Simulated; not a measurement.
Trial structure of TiB4, not yet relaxed:

The sheet is periodic along a and b; c holds vacuum.

```xyz
5
Lattice="3.1000 0.0000 0.0000 -1.5500 2.6847 0.0000 0.0000 0.0000 18.0000" Properties=species:S:1:pos:R:3 pbc="T T F"
Ti    0.0000    0.0000    9.0000
B     0.0000    1.7898    7.4000
B     1.5500    0.8949    7.4000
B     0.0000    1.7898   10.6000
B     1.5500    0.8949   10.6000
```

All numbers below come from DFT PBE, scalar-relativistic, plane waves, PAW. Settings: cutoff 420 eV, Γ-centred mesh 6×6×1 on the computed 5-atom cell, Gaussian smearing of 0.10 eV; no spin polarisation.

Energies over the elements count from the elements' standard structures at the same level, with no fitted energy shifts.

Question: How far from equilibrium is it?

Answer: The largest force is 0.53 eV/Å, and the energy is 0.00 eV/atom against the elements. The shortest distance is 1.79 Å.

Question: Is it a good guess?

Answer: A good one: relaxing gains under 0.1 eV/atom (the start's value is from the coarse mesh, so the gain is rough) in 10 ionic steps and ends at −0.04 eV/atom on the finer mesh. The symmetry stays p6/mmm (No. 80). The area per atom shrinks by 4.8 %, from 1.7 to 1.6 Å². The shortest distance goes from 1.79 Å (B–B) to 1.75 Å (B–B). In-plane cell: a = 3.025 Å, b = 3.025 Å, γ = 120.0°, thickness 3.08 Å between the outermost nuclei. Ti at height 1.54 Å has 12 B at 2.33 Å; B at height 0.00 Å has 3 B at 1.75 Å.

The last run used a 12×12×1 mesh for its 5-atom cell and Gaussian smearing of 0.10 eV. The cell is a metal run without spin; a magnetic state may lie lower. The relaxation can't lower the symmetry of the start, and the grade says only how near the guess is to its own end. A structure relaxed within its symmetry needn't be a true minimum.

Wall-clock times with 5 atoms in the input, where recorded: PBE single point (2 runs), 3.1 to 16 s each; PBE cell relaxation (2 runs), 19 to 44 s each. They ran on one thread of Arm Neoverse V1. Launch command: `dft run input.yaml --threads 1 --pin off --max-ram 2048MiB --backend cpu --events-out ev --progress --plain --runs-dir out`. The times give a sense of scale, and aren't a controlled comparison. The hosts were shared, so the times are rough. The program was a development build.
